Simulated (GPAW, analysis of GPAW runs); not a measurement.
## Reproducing a measured hyperfine coupling: neutral bond-centred H (muonium) in Ge (GPAW)

How near does this set-up come to the measured hyperfine coupling? Subject: neutral bond-centred H (muonium) in Ge. Set-up: PBE, plane waves 150 eV, 32-site cell, PBE lattice, k: the single point 1/4 1/4 1/4 then 2x2x2 shifted. The model is a cell of 32 host atoms with 1 H put in. The isotropic coupling follows from the spin density at the nucleus, the nuclear g-factor and the total spin.

**The experiment.** 1H (muon value / 3.1833) (muon value divided by the ratio of moments 3.1833; muon (Mu, light H isotope)), printed as -96.5 MHz: -30.31 MHz, by muon spin resonance (leading '2' in as_printed is a garbled minus sign) (quoted in “Muonium as a hydrogen analogue in silicon and germanium: Quantum effects and hyperfine parameters”, 1999, A. R. Porter, M. D. Towler, and R. J. Needs, quoting earlier work (1988)). The runs below try to reproduce this.

Method: GPAW plane-wave PAW DFT, PBE; relaxation of all atoms of a defect supercell, in GPAW 26.7.0.

## 1. The structure

The cell holds 33 atoms: 32 Ge and 1 H. Its edges and angles: a = 9.999 Å, b = 9.999 Å, c = 9.999 Å, α = 109.5°, β = 109.5°, γ = 109.5°. It derives from Ge (space group Fd-3m). Nearest the centre at fractional (0.370, 0.508, 0.478): H33 at 0.02 Å, Ge23 at 1.71 Å, Ge11 at 1.72 Å, Ge27 at 2.98 Å, Ge8 at 3.04 Å, Ge2 at 3.10 Å, Ge32 at 3.20 Å, Ge26 at 3.28 Å.

The host's primitive cell comes from a first run (GPAW plane-wave PAW DFT, PBE; relaxation of cell and atoms of a defect-free cell): vectors of 4.082, 4.082 and 4.082 Å. That is 24.05 Å³ an atom, 6.2 % over the diffraction cell's volume. The supercell is built on it.

## 2. Relaxation, charge 0

Every later number rests on the structure around the defect, so the atoms are relaxed at the host's lattice first.

run.py reads:

```python
import numpy as np
from ase.io import read, write
from ase.parallel import parprint, world
from gpaw import GPAW, PW
from ase.optimize import BFGS

atoms = read('POSCAR')
magmoms = np.zeros(len(atoms))
magmoms[[32, 22, 10, 26]] = 1 / 4
atoms.set_initial_magnetic_moments(magmoms)
calc = GPAW(mode=PW(150),
            xc='PBE',
            kpts=[[0.25, 0.25, 0.25]],
            occupations={'name': 'fermi-dirac', 'width': 0.01, 'fixmagmom': True},
            nbands=73,
            convergence={'density': 1e-05, 'forces': 0.001},
            maxiter=150,
            symmetry='off',
            txt='gpaw.txt')
atoms.calc = calc
opt = BFGS(atoms, trajectory='relax.traj', logfile='-')
done = opt.run(fmax=0.02, steps=80)
parprint('Converged:', done)
energy = atoms.get_potential_energy()
forces = atoms.get_forces()
parprint(f'Energy: {energy:.6f} eV, largest force {np.linalg.norm(forces, axis=1).max():.4f} eV/A')
calc.write('gs.gpw')
write('final.xyz', atoms)
parprint('Moments:', atoms.get_magnetic_moments().round(3))
for s in range(calc.get_number_of_spins()):
    parprint('Levels (eV), spin', s, calc.get_eigenvalues(kpt=0, spin=s)[-16:].round(3))
```

POSCAR reads:

```
Ge H 
 1.0000000000000000
    -5.7730465205069414    5.7730465205069406    5.7730465205069423
     5.7730465205069423   -5.7730465205069414    5.7730465205069432
     5.7730465205069397    5.7730465205069397   -5.7730465205069432
 Ge  H  
  32   1
Direct
  0.0022082963705285  0.0011192508689102  0.5019748501833329
  0.0003082015713645  0.2497477039162799  0.2480717147053795
 -0.0005697252673267  0.4984907301328475  0.0008727738462954
  0.0002378924450803  0.7503620378414603  0.7521774438169734
  0.2478031223488636 -0.0015019788778044  0.2479680688977997
  0.2483231483192571  0.2501302012794244  0.0006211503736302
  0.2510729882928311  0.5003887740370949  0.7522799335257683
  0.2497009760345952  0.7513885965404230  0.4990074223254607
  0.5004900972610496  0.0016769687459875  0.0021428933658792
  0.4986260063414182  0.2475592041706846  0.7486389285283083
  0.5463909109027308  0.5015980862986291  0.5018647301029683
  0.4999409738004898  0.7492869286912646  0.2516355088178513
  0.7514463223234766  0.0014495745896590  0.7524271542136186
  0.7505379596560324  0.2486405861938296  0.4985217475545867
  0.7519020623732722  0.5002002560421589  0.2496578423799720
  0.7503088827852438  0.7480806647696705 -0.0008749237815925
 -0.0008464338161675 -0.0024060475726591  0.2487478281370046
 -0.0022347700691208  0.2484408267762449 -0.0019701100835167
 -0.0017012269449395  0.4977132445505644  0.7481829769514716
  0.0009893634349221  0.7485722350309912  0.4996030364932642
  0.2521820566164956  0.0009527460974121  0.0019445937568677
  0.2495423216226749  0.2509526513410874  0.7485462976224710
  0.2072301404144418  0.5004615631647610  0.5022654787733857
  0.2487576914991325  0.7501045081992613  0.2480384346126316
  0.4999139110430351 -0.0011333422016930  0.7478791643061771
  0.5010136962218715  0.2517009916372596  0.4994737977600093
  0.5009448228173312  0.4995034214590846  0.2485460150109687
  0.4994477313740660  0.7516368902841923 -0.0003762022897574
  0.7476315804090459 -0.0010028996452958  0.4993576871941575
  0.7521496142708319  0.2502582850187091  0.2513748579910488
  0.7512631037000195  0.4999733917351111 -0.0011853226682943
  0.7496812943459120  0.7506362993655445  0.7482700556061234
  0.3694178107465769  0.5053403687973022  0.4764598964534349
```

Launch:

```sh
$ OMP_NUM_THREADS=1 mpirun -n 4 gpaw python run.py > stdout
```

What it wrote:

```text
__  _  _
 | _ |_)|_||  |
 |__||  | ||/\| - 26.7.0

Input parameters:
  mode=PW(ecut=150.0),
  convergence={'density': 1e-05, 'forces': 0.001},
  kpts=KPoints(kpts=array([[0.25, 0.25, 0.25]])),
  maxiter=150,
  nbands=73,
  occupations=Occupations(name='fermi-dirac', width=0.01, fixmagmom=True),
  symmetry=Symmetry(point_group=False, time_reversal=False),
  xc=XC(name='PBE')

Diagonalizing LCAO Hamiltonian
Converting LCAO to pw mode

                Ge
             Ge
                  Ge
               Ge  Ge        Ge
                    Ge Ge
                 Ge GeGe Ge
           Ge         Ge
                Ge        Gee Ge
             Ge         Ge
                  Ge Ge     Ge  Ge
                   Ge        Ge  Ge
                       Ge            Ge
                    Ge             Ge
                         Ge

Atoms  # Å, Bohr magnetons
|    | symbol |         x |         y |         z |    initial magnetic moments |
|----|--------|-----------|-----------|-----------|-----------------------------|
|  0 |     Ge |  2.891637 |  2.904211 | -2.878714 | ( 0.0000,  0.0000,  0.0000) |
|  1 |     Ge |  2.872155 | -0.007896 |  0.011455 | ( 0.0000,  0.0000,  0.0000) |
|  2 |     Ge |  2.886138 | -2.876061 |  2.869483 | ( 0.0000,  0.0000,  0.0000) |
|  3 |     Ge |  8.672857 |  0.011854 | -0.009107 | ( 0.0000,  0.0000,  0.0000) |
|  4 |     Ge | -0.007719 |  2.870781 | -0.009623 | ( 0.0000,  0.0000,  0.0000) |
|  5 |     Ge |  0.014018 | -0.006846 |  2.874008 | ( 0.0000,  0.0000,  0.0000) |
|  6 |     Ge |  5.782259 |  2.903635 | -0.004723 | ( 0.0000,  0.0000,  0.0000) |
|  7 |     Ge |  5.777059 | -0.015473 |  2.898544 | ( 0.0000,  0.0000,  0.0000) |
|  8 |     Ge | -2.867300 |  2.892042 |  2.886663 | ( 0.0000,  0.0000,  0.0000) |
|  9 |     Ge |  2.872507 |  5.771348 | -0.014165 | ( 0.0000,  0.0000,  0.0000) |
| 10 |     Ge |  2.638697 |  3.155879 |  3.152801 | ( 0.0000,  0.0000,  0.2500) |
| 11 |     Ge |  2.892189 |  0.013218 |  5.759147 | ( 0.0000,  0.0000,  0.0000) |
| 12 |     Ge |  0.014031 |  8.673563 |  0.002706 | ( 0.0000,  0.0000,  0.0000) |
| 13 |     Ge | -0.019488 |  5.775466 |  2.890315 | ( 0.0000,  0.0000,  0.0000) |
| 14 |     Ge | -0.011800 |  2.894373 |  5.787159 | ( 0.0000,  0.0000,  0.0000) |
| 15 |     Ge | -0.017915 |  0.007813 |  8.655324 | ( 0.0000,  0.0000,  0.0000) |
[...]
| 32 |      H |  3.535312 |  1.965938 |  2.299395 | ( 0.0000,  0.0000,  0.2500) |

Unit cell  # Å
| periodic |         x |         y |         z |  lengths |     angles |
|----------|-----------|-----------|-----------|----------|------------|
|      yes | -5.773047 |  5.773047 |  5.773047 | 9.999210 | 109.471221 |
|      yes |  5.773047 | -5.773047 |  5.773047 | 9.999210 | 109.471221 |
|      yes |  5.773047 |  5.773047 | -5.773047 | 9.999210 | 109.471221 |

Number of symmetries: 1
Symmetry operations  # r_c * U_cc + t_c -> r_c
|   | kind |            matrix            |
|---|------|------------------------------|
| 0 |  E   |  1, 0, 0,  0, 1, 0,  0, 0, 1 |

BZ-sampling:
  Number of BZ points: 1
  Number of IBZ points: 1

K-points  # in reciprocal-cell coordinates
|   |                                coordinates |     weight |
|---|--------------------------------------------|------------|
| 0 | (  0.25000000,   0.25000000,   0.25000000) | 1.00000000 |

Plane wave coefficients: 3244
Cutoff: 150.0 eV

Spin-components: 2 (collinear spins)
Bands:           73
Projectors:      163
Spin-degeneracy: 1
Datatype:        complex128

Density:
  Valence electrons: 129.0
  Components: 2
  Grid points: [30 30 30]
  Charge: 0.0  # |e|

Potential:
  Grid points: [30 30 30]

species:
  Ge:
    name:    Germanium
    Z:       32.0
    valence: 4
    core:    28
    charge:  0.0  # [|e|]
    compensation charges:
      type: gauss
      rc: 0.32  # [Å]
      lmax: 2
    cutoffs:
      filter: 1.77  # [Å]
      core: 3.42  # [Å]
    projectors
    | kind |    occ | energy [eV] | rcut [Å] |
    |------|--------|-------------|----------|
    |   4s |  2.000 |     -11.726 |    1.005 |
    |   4p |  2.000 |      -3.896 |    1.005 |
    |    s |        |      15.485 |    1.005 |
    |    p |        |      23.315 |    1.005 |
    |    d |        |       0.000 |    1.005 |

    Using partial waves for Ge as LCAO basis

  H:
    name:    Hydrogen
    Z:       1.0
    valence: 1
    core:    0
    charge:  0.0  # [|e|]
    compensation charges:
      type: gauss
      rc: 0.15  # [Å]
      lmax: 2
    cutoffs:
      filter: 0.85  # [Å]
      core: 0.53  # [Å]
    projectors
    | kind |    occ | energy [eV] | rcut [Å] |
    |------|--------|-------------|----------|
    |   1s |  1.000 |      -6.494 |    0.476 |
    |    s |        |      20.717 |    0.476 |
    |    p |        |       0.000 |    0.476 |

    Using partial waves for H as LCAO basis

Reference energy: -1827136.901442  # eV

eigensolver:
  PPCG
  Converge bands: occupied
  niter=2

density mixing:
  MSR1-Mixer
  Pratt-step length: 0.05
  Maximum mixing coefficient: 0.75
  Old densities: 10
  SVD Regularization: 0.005
  Good broyden scale: 1.0
  Trust region scale: 1.0
  Backstep threshold: 4.0
  History deletion threshold: 6.0
  Fourier metric: weight=20.0, sigma=0.015

occupation numbers:
  Fixed magnetic moment: 1.000
  Fermi-Dirac:
    width: 0.0100  # eV

poisson solver:
  ecut: 1200.0  # eV

xc functional:
  name: PBE with 2 nearest neighbor stencil

Initialization done in: 1.130 s

convergence criteria:
- Maximum integral of absolute [dens]ity change: 1e-05 electrons / valence electron
- Maximum change in the atomic [forces] across last 2 cycles: 0.001 eV/Ang OR
Maximum error relative to the maximum force is below inf
- Maximum [total energy] change in last 3 cyles: 0.0005 eV / valence electron
- Maximum integral of absolute [eigenst]ate change: 4e-08 eV^2 / valence electron
maximum number of iterations: 150

SCF iterations
|iter     | |      energy | eigst |  dens |force |  magmom |
|---------|-|-------------|-------|-------|------|---------|
|iter:   1| | -142.036523 | -0.54 |       |      |  +0.9895|
|iter:   2| | -142.038225 | -2.64 | -0.86 |      |  +0.9900|
|iter:   3| | -141.657958 | -2.45 | -0.89 |      |  +0.9972|
|iter:   4| | -141.695589 | -2.81 | -1.44 |      |  +0.9996|
|iter:   5| | -141.667773c| -3.13 | -2.03 |      |  +0.9998|
|iter:   6| | -141.665194c| -4.09 | -2.28 |      |  +0.9999|
|iter:   7| | -141.665193c| -4.87 | -2.66 |      |  +1.0000|
|iter:   8| | -141.665250c| -5.58 | -3.04 |      |  +1.0000|
|iter:   9| | -141.665318c| -6.25 | -3.27 |      |  +1.0000|
[...]
Unit cell  # Å
| periodic |         x |         y |         z |  lengths |     angles |
|----------|-----------|-----------|-----------|----------|------------|
|      yes | -5.773047 |  5.773047 |  5.773047 | 9.999210 | 109.471221 |
|      yes |  5.773047 | -5.773047 |  5.773047 | 9.999210 | 109.471221 |
|      yes |  5.773047 |  5.773047 | -5.773047 | 9.999210 | 109.471221 |

Initialization done in: 0.774 s

convergence criteria:
- Maximum integral of absolute [dens]ity change: 1e-05 electrons / valence electron
- Maximum change in the atomic [forces] across last 2 cycles: 0.001 eV/Ang OR
Maximum error relative to the maximum force is below inf
- Maximum [total energy] change in last 3 cyles: 0.0005 eV / valence electron
- Maximum integral of absolute [eigenst]ate change: 4e-08 eV^2 / valence electron
maximum number of iterations: 150

SCF iterations
|iter     | |      energy | eigst |  dens |force |  magmom |
|---------|-|-------------|-------|-------|------|---------|
|iter:   1| | -141.936951c| -5.84 |       |      |  +1.0003|
|iter:   2| | -141.936940c| -7.39 | -3.60 |      |  +1.0003|
|iter:   3| | -141.936919c| -6.73 | -3.67 |      |  +1.0002|
[...]
|iter:   5| | -141.936916c| -7.55c| -4.23 |      |  +1.0001|
|iter:   6| | -141.936916c| -7.91c| -4.57 |      |  +1.0000|
|iter:   7| | -141.936916c| -8.40c| -4.78 |      |  +1.0000|
|iter:   8| | -141.936916c| -8.96c| -5.17c|-1.89 |  +1.0000|
|iter:   9| | -141.936916c| -9.38c| -5.50c|-3.84c|  +1.0000|

Converged in 9 steps
SCF loop duration: 8.480 s (0.942 s/step)
Energy contributions relative to reference atoms: (reference = -1827136.901442)

Energy contributions:
  Kinetic:         405.204018
  Coulomb:        -367.421516
  Zero:              3.167855
  External:          0.000000
  Xc:             -182.887273
  Entropy:          -0.000000
  Spinorbit:         0.000000
  ----------------------------
  Free energy:    -141.936916
  Extrapolated:   -141.936916

dipole moment: (39.875939, 258.782368, -39.819017)  # |e|*Ang

Total magnetic moment: (0.000000, 0.000000, 1.000000)

Local magnetic moments
|        x |        y |         z |
|----------|----------|-----------|
[...]
Fermi levels: 5.711, 5.123
Eigenvalues  # (at kpt = [0.250, 0.250, 0.250])
| band index |      eig [eV] | occ [0-1] |      eig [eV] | occ [0-1] |
|------------|---------------|-----------|---------------|-----------|
[...]
|        ... |               |           |               |           |
[...]
Gap: 0.171 eV
Transition (v -> c):
  (s=0, k=0, n=64, [0.25, 0.25, 0.25]) -> (s=1, k=0, n=64, [0.25, 0.25, 0.25])
No difference between direct/indirect transitions

Forces  # eV/Ang
|        x |        y |        z |
|----------|----------|----------|
[...]
Ge
             Ge
                  Ge
               Ge  Ge         Ge
                 Ge Ge Ge
                    GeGe Ge
           Ge         Ge
                Ge        Gee Ge
             Ge         Ge
                  Ge Ge     Ge  Ge
                   Ge        Ge  Ge
                       Ge            Ge
                     Ge            Ge
                         Ge

Atoms  # Å, Bohr magnetons
|    | symbol |         x |         y |         z |    initial magnetic moments |
|----|--------|-----------|-----------|-----------|-----------------------------|
[...]
| 24 |     Ge |  1.450830 |  7.218752 | -1.444195 | ( 0.0000,  0.0000,  0.0038) |
| 25 |     Ge |  1.379652 |  4.385883 |  1.433585 | ( 0.0000,  0.0000,  0.0033) |
| 26 |     Ge |  1.375417 |  1.424349 |  4.397867 | ( 0.0000,  0.0000,  0.0033) |
| 27 |     Ge |  1.448418 | -1.452998 |  7.226953 | ( 0.0000,  0.0000,  0.0038) |
| 28 |     Ge | -1.455824 |  7.218948 |  1.454801 | ( 0.0000,  0.0000,  0.0112) |
| 29 |     Ge | -1.439376 |  4.296688 |  4.304681 | ( 0.0000,  0.0000,  0.0162) |
| 30 |     Ge | -1.460186 |  1.448185 |  7.233410 | ( 0.0000,  0.0000,  0.0112) |
| 31 |     Ge |  4.339161 |  4.386192 |  4.394229 | ( 0.0000,  0.0000,  0.0033) |
| 32 |      H |  3.601963 |  2.155060 |  2.173299 | ( 0.0000,  0.0000, -0.0025) |

Unit cell  # Å
| periodic |         x |         y |         z |  lengths |     angles |
|----------|-----------|-----------|-----------|----------|------------|
|      yes | -5.773047 |  5.773047 |  5.773047 | 9.999210 | 109.471221 |
|      yes |  5.773047 | -5.773047 |  5.773047 | 9.999210 | 109.471221 |
|      yes |  5.773047 |  5.773047 | -5.773047 | 9.999210 | 109.471221 |

Initialization done in: 0.784 s

convergence criteria:
- Maximum integral of absolute [dens]ity change: 1e-05 electrons / valence electron
- Maximum change in the atomic [forces] across last 2 cycles: 0.001 eV/Ang OR
Maximum error relative to the maximum force is below inf
- Maximum [total energy] change in last 3 cyles: 0.0005 eV / valence electron
- Maximum integral of absolute [eigenst]ate change: 4e-08 eV^2 / valence electron
maximum number of iterations: 150

SCF iterations
|iter     | |      energy | eigst |  dens |force |  magmom |
|---------|-|-------------|-------|-------|------|---------|
|iter:   1| | -141.937040c| -5.93 |       |      |  +1.0002|
|iter:   2| | -141.937028c| -7.45c| -3.62 |      |  +1.0002|
|iter:   3| | -141.937007c| -6.72 | -3.69 |      |  +1.0002|
|iter:   4| | -141.937005c| -7.61c| -4.04 |      |  +1.0001|
|iter:   5| | -141.937005c| -7.67c| -4.31 |      |  +1.0001|
|iter:   6| | -141.937005c| -8.05c| -4.63 |      |  +1.0000|
|iter:   7| | -141.937005c| -8.58c| -4.87 |      |  +1.0000|
|iter:   8| | -141.937005c| -9.09c| -5.25c|-1.89 |  +1.0000|
|iter:   9| | -141.937005c| -9.53c| -5.65c|-4.02c|  +1.0000|

Converged in 9 steps
SCF loop duration: 8.468 s (0.941 s/step)
Energy contributions relative to reference atoms: (reference = -1827136.901442)

Energy contributions:
  Kinetic:         405.210819
  Coulomb:        -367.428055
  Zero:              3.168067
  External:          0.000000
  Xc:             -182.887836
  Entropy:          -0.000000
  Spinorbit:         0.000000
  ----------------------------
  Free energy:    -141.937005
  Extrapolated:   -141.937005

dipole moment: (39.906139, 258.790751, -39.856537)  # |e|*Ang

Total magnetic moment: (0.000000, 0.000000, 1.000000)

Local magnetic moments
|        x |        y |         z |
|----------|----------|-----------|
[...]
Fermi levels: 5.710, 5.123
Eigenvalues  # (at kpt = [0.250, 0.250, 0.250])
| band index |      eig [eV] | occ [0-1] |      eig [eV] | occ [0-1] |
|------------|---------------|-----------|---------------|-----------|
[...]
|        ... |               |           |               |           |
[...]
|         65 |         5.859 |     0.000 |         5.912 |     0.000 |
|         66 |         5.925 |     0.000 |         5.939 |     0.000 |
|         67 |         5.926 |     0.000 |         5.940 |     0.000 |
|         68 |         6.184 |     0.000 |         6.298 |     0.000 |
|         69 |         6.633 |     0.000 |         6.680 |     0.000 |
|         70 |         6.744 |     0.000 |         6.764 |     0.000 |
|         71 |         6.748 |     0.000 |         6.773 |     0.000 |
|         72 |         6.750 |     0.000 |         6.774 |     0.000 |

Gap: 0.171 eV
Transition (v -> c):
  (s=0, k=0, n=64, [0.25, 0.25, 0.25]) -> (s=1, k=0, n=64, [0.25, 0.25, 0.25])
No difference between direct/indirect transitions

Forces  # eV/Ang
|        x |        y |        z |
|----------|----------|----------|
[...]
| -0.00560 |  0.00682 | -0.00184 |  # Ge  25
|  0.00205 |  0.01007 | -0.00337 |  # Ge  26
|  0.00154 |  0.00173 | -0.00191 |  # Ge  27
| -0.00163 |  0.00740 |  0.00215 |  # Ge  28
|  0.00302 | -0.00130 |  0.00229 |  # Ge  29
|  0.00734 | -0.00190 | -0.01050 |  # Ge  30
|  0.00122 |  0.00872 |  0.00537 |  # Ge  31
|  0.00072 |  0.00024 | -0.00132 |  # H   32

# Writing to gs.gpw (mode='')
```

The job ended after 4.7 min (4 MPI ranks of Arm Neoverse V1, shared host; peak memory 0.96 GiB).

The run converged, but on settings that a careful run would not use, so its numbers are not the defect's.

[end of part 1 of 2]

[Logs are printed without paths, hosts, clocks, repeated set-up lines and the standing remarks that a program may print on its own settings, such as how far it seeks lower states.]

[Hosts, paths, dates, database ids (printed as entryN), source tags and the programs' standing remarks are cut or masked in the printed files.]

[For some hosts the program warned that the k-mesh of the response run may be too coarse for force constants and the static dielectric constant; such warnings are not shown here.]
